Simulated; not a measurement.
# Levels of theory for CrO2 (2H monolayer)

All numbers come from an electronic-structure code. No spin polarisation and no zero-point or thermal motion; the cell was built from a prototype and may be hypothetical.

Structure: a free-standing 2H monolayer of CrO2, at its r2SCAN minimum. The sheet's in-plane cell has a = 2.599 Å, b = 2.599 Å (γ = 120.0°), and its outermost atoms lie 2.29 Å apart along the normal. Around Cr lie 6 O at 1.89 Å and 6 Cr at 2.60 Å; around O lie 3 Cr at 1.89 Å.

Relaxed lattice by functional, symmetry kept:
```
functional   k mesh  a (Å)  thickness (Å)
       PBE  12×12×1  2.620           2.31
    r2SCAN  12×12×1  2.599           2.29
    PBEsol  12×12×1  2.587           2.30
       LDA  12×12×1  2.565           2.28
     HSE06    9×9×1  2.578           2.27
```

On this one geometry the levels give:

| level | k mesh | gap (eV) | kind | edges | least direct gap (eV) |
| --- | --- | --- | --- | --- | --- |
| LDA | 12×12×1 | 0.40 | indirect | Γ → K | 1.68 |
| PBE | 12×12×1 | 0.41 | indirect | Γ → K | 1.68 |
| r2SCAN | 12×12×1 | 0.43 | indirect | Γ → K | 1.69 |
| HSE06 | 9×9×1 | 0.94 | indirect | Γ → K | 1.99 |
| PBE0 | 9×9×1 | 1.64 | indirect | Γ → K | 2.67 |
| r2SCAN0 | 9×9×1 | 1.65 | indirect | Γ → K | 2.58 |
| LC-ωPBE | 9×9×1 alone | 5.39 | indirect | Γ → K | 6.03 |

PBE: smearing of 0.02 eV; the others have fixed occupations.
Wave cutoffs: 420 eV, 500 eV (r2SCAN, r2SCAN0).
A mesh marked alone had no extra points solved.

The HSE06 gap is indirect, 0.94 eV (Γ to K), below the direct gap of 1.99 eV at K.

r2SCAN covers 3 % of the step from PBE to HSE06. Among these functionals the gap stays indirect.

The meshes of the hybrids are coarse, so their gaps aren't converged to the digits shown.

Run times: 12 timed runs behind this (inputs of 3 atoms) needed 3.8 s to 3.1 min of wall time each (median 34 s), on 2 threads of AMD EPYC 7R13 (Zen 3), plus one NVIDIA H100 GPU for 9 of the runs. For example: LDA single point, 3.8 s on 2 threads; r2SCAN0 single point, 30 s on one NVIDIA H100 GPU, with 2 threads; PBE relaxation, 38 s on one NVIDIA H100 GPU, with 2 threads; HSE06 relaxation, 3.1 min on one NVIDIA H100 GPU, with 2 threads. Each time covers all that its run computed. The hosts were shared, and the program was a development build.
